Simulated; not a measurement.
All numbers below come from DFT PBE, scalar-relativistic, plane waves, PAW. Several structures of BC7 from a search were relaxed, and the powder pattern of one of them was computed from 10° to 70° in 2θ (λ = 1.5406 Å).

Cu Kα1 powder pattern (kinematic, no thermal factors).
2θ (°) (relative intensity): 11.79 (11), 23.71 (2), 43.29 (100), 51.51 (1)

Task: Which structure gives it?
1.

Space group P-6m2 (No. 187). a = 5.041 Å, b = 5.041 Å, c = 3.814 Å, α = 90.00°, β = 90.00°, γ = 120.00°
| atom | site | symmetry | x | y | z |
| --- | --- | --- | --- | --- | --- |
| B | 1a | -6m2 | 0.0000 | 0.0000 | 0.0000 |
| C | 3j | mm2 | 0.4979 | 0.9958 | 0.0000 |
| C | 3j | mm2 | 0.6569 | 0.8284 | 0.0000 |
| C | 1e | -6m2 | 0.6667 | 0.3333 | 0.0000 |

2.

Space group R3m:H (No. 160). a = 5.040 Å, b = 5.040 Å, c = 12.976 Å, α = 90.00°, β = 90.00°, γ = 120.00°
| atom | site | symmetry | x | y | z |
| --- | --- | --- | --- | --- | --- |
| B | 3a | 3m | 0.6667 | 0.3333 | 0.3333 |
| C | 9b | .m | 0.4981 | 0.9962 | 0.0000 |
| C | 9b | .m | 0.3239 | 0.1619 | 0.3333 |
| C | 3a | 3m | 0.6667 | 0.3333 | 0.0000 |

3.

Space group P-4m2 (No. 115). a = 2.515 Å, b = 2.515 Å, c = 7.500 Å, α = 90.00°, β = 90.00°, γ = 90.00°
```
atom  site  symmetry       x       y       z
   B    1a      -4m2  0.0000  0.0000  0.0000
   C    2f      2mm. 0.5000  0.5000  0.2585
   C    2g      2mm. 0.5000  0.0000  0.3811
   C    2g      2mm. 0.5000  0.0000  0.8569
   C    1d      -4m2  0.0000  0.0000  0.5000
```

Result: 3. Its strongest line, at 2θ = 43.29°, has d = λ/(2 sin θ) = 2.089 Å and is the (1 0 2) reflection of the conventional P-4m2 cell with a = 2.515 Å, c = 7.500 Å. The others have their strongest lines at 20.5° (R3m); 23.3° (P-6m2). In energy it lies 35 meV/atom above the lowest of those shown.

These are computed cells and needn't be stable.

Timing: 3 of the runs behind this (PBE cell relaxation; inputs of 8 atoms) took 20 s to 1.9 min of wall time each, on one thread of Arm Neoverse V2. Launch command: `dft run input.yaml --threads 1 --pin off --max-ram 2560MiB --backend cpu --events-out ev --progress --plain --runs-dir out`. The hosts were shared, and the program was a development build.
